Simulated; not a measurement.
Theory: DFT PBE, scalar-relativistic, plane waves, PAW. Settings: cutoff 420 eV, Γ-centred meshes spaced at most about 0.3 Å⁻¹, and about 0.25 Å⁻¹ or finer for metals (2π included), Gaussian smearing. No spin polarisation.

These are static total energies at zero pressure.

Task: Which of these relaxed structures of Zn₂PtO₃ is the lowest in energy?
A.

```
CELL_PARAMETERS angstrom
3.33651 0.00000 0.00000
-1.66825 2.88950 0.00000
0.00000 0.00000 9.87789
ATOMIC_POSITIONS crystal
Zn 0.00000 0.00000 0.76165
Zn 0.66667 0.33333 0.00088
Pt 0.33333 0.66667 0.46680
O 0.00000 0.00000 0.00394
O 0.66667 0.33333 0.76024
O 0.00000 0.00000 0.40510
```

B.

```
CELL_PARAMETERS angstrom
2.94779 0.00000 0.00000
0.00000 2.94779 0.00000
0.00000 0.00000 8.80064
ATOMIC_POSITIONS crystal
Zn 0.00000 0.50000 0.62702
Zn 0.50000 0.00000 0.37298
Pt 0.00000 0.00000 0.00000
O 0.00000 0.50000 0.37291
O 0.50000 0.00000 0.62709
O 0.50000 0.50000 0.00000
```

C.

```
CELL_PARAMETERS angstrom
5.10003 -2.01603 0.00000
5.10003 2.01603 0.00000
-0.11808 0.00000 3.55675
ATOMIC_POSITIONS crystal
Zn 0.13205 0.13205 0.02081
Zn 0.78294 0.78294 0.42407
Pt 0.43024 0.43024 0.84335
O 0.61899 0.61899 0.06260
O 0.24582 0.24582 0.56820
O 0.91477 0.91477 0.95597
```

Result: C. The next of these, A, lies 89 meV/atom higher. Forms: C Cm; A P3m1; B P-4m2. Counting O atoms around Pt and Zn (those within 1.25 times the shortest such distance or 1.15 times the sum of covalent radii; a plus sign parts nearer from farther groups; a slash parts the counts of unlike sites): C has Zn 3+2/5, Pt 4; A has Zn 3+1, Pt 3; B has Zn 5, Pt 4. All come from invented guesses.

Weakly bound directions are ill-defined at this level, which has no dispersion term (P3m1, P-4m2), and this can change margins and order among such cells. These runs have no spin–orbit coupling, which can matter for Pt. Cells relaxed within their symmetry can be saddle points. Some candidate types were left out of the draw beforehand, so a known form may be missing.
